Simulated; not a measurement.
Structure: Li2IF as one 4-atom ordering (R-3m) on the rocksalt lattice, at its r2SCAN minimum. The symmetry is R-3m (No. 166, trigonal); conventional cell a = 3.772 Å, c = 17.176 Å, 17.64 Å³ an atom. Around F lie 6 Li at 2.42 Å; around I lie 6 Li at 2.83 Å; around Li lie 3 F at 2.42 Å and 3 I at 2.83 Å.

```
F I Li
1.0
     1.88595    1.08886    5.72517
    -1.88595    1.08886    5.72517
     0.00000   -2.17771    5.72517
F I Li
1 1 2
Direct
  0.00000 0.00000 0.00000
  0.50000 0.50000 0.50000
  0.27200 0.27200 0.27200
  0.72800 0.72800 0.72800
```

3 runs of a plane-wave code on this cell differ in the functional (and in the settings that go with it). Levels are in eV from each run's valence top; v1 is the last filled band, c1 the first empty one.

Run A, mean stress -0.3 GPa (compression positive):
```
point     v5     v3     v1    c1    c2    c3
    Γ  -4.88  -2.63   0.00  3.02  6.66  8.19
    T  -4.88  -3.70  -0.03  4.76  6.85  7.99
   H₂  -5.36  -3.46  -2.21  5.58  6.48  6.99
    L  -5.07  -4.61  -1.23  5.58  6.26  6.57
   S₀  -5.36  -3.43  -2.21  5.62  6.51  6.83
    F  -5.46  -3.96  -1.16  4.58  5.68  7.04
```

Run B, mean stress -0.3 GPa (compression positive):
```
point     v5     v3     v1    c1    c2    c3
    Γ  -4.94  -2.66   0.00  3.71  7.35  8.92
    T  -4.94  -3.76  -0.03  5.47  7.55  8.72
   H₂  -5.42  -3.50  -2.23  6.29  7.19  7.71
    L  -5.13  -4.67  -1.24  6.30  6.98  7.28
   S₀  -5.42  -3.48  -2.23  6.33  7.22  7.55
    F  -5.53  -4.01  -1.17  5.28  6.39  7.74
```

Run C, mean stress +0.4 GPa (compression positive):
```
point     v5     v3     v1    c1    c2    c3
    Γ  -3.98  -2.26   0.00  2.03  5.59  7.08
    T  -3.98  -3.50  -0.03  3.67  5.77  6.92
   H₂  -4.49  -3.06  -2.03  4.55  5.39  5.92
    L  -4.24  -3.95  -1.14  4.61  5.16  5.58
   S₀  -4.47  -3.17  -2.04  4.58  5.42  5.77
    F  -4.74  -3.35  -1.06  3.58  4.70  6.04
```

**Question.** Match the runs to PBE, HSE06, PBE0.

**Answer.** A is HSE06, B is PBE0, C is PBE. In order of the gap: PBE 2.03, HSE06 3.02, PBE0 3.71 eV.

Spin-unpolarised throughout. Whether this structure exists isn't addressed.

No spin-orbit coupling is included; it can move band edges with weight on the heavy atoms by tenths of an eV.

The stress of a hybrid is loosely converged in these runs.

Wall time of the runs with 4 atoms in the input: PBE band structure, 5.8 s; r2SCAN relaxation, 34 s; PBE relaxation, 47 s; PBE0 single point, 4.3 min; HSE06 single point, 5.5 min. They ran on 2 threads (processor not recorded). The times give a sense of scale, and aren't a controlled comparison. The program was a development build.
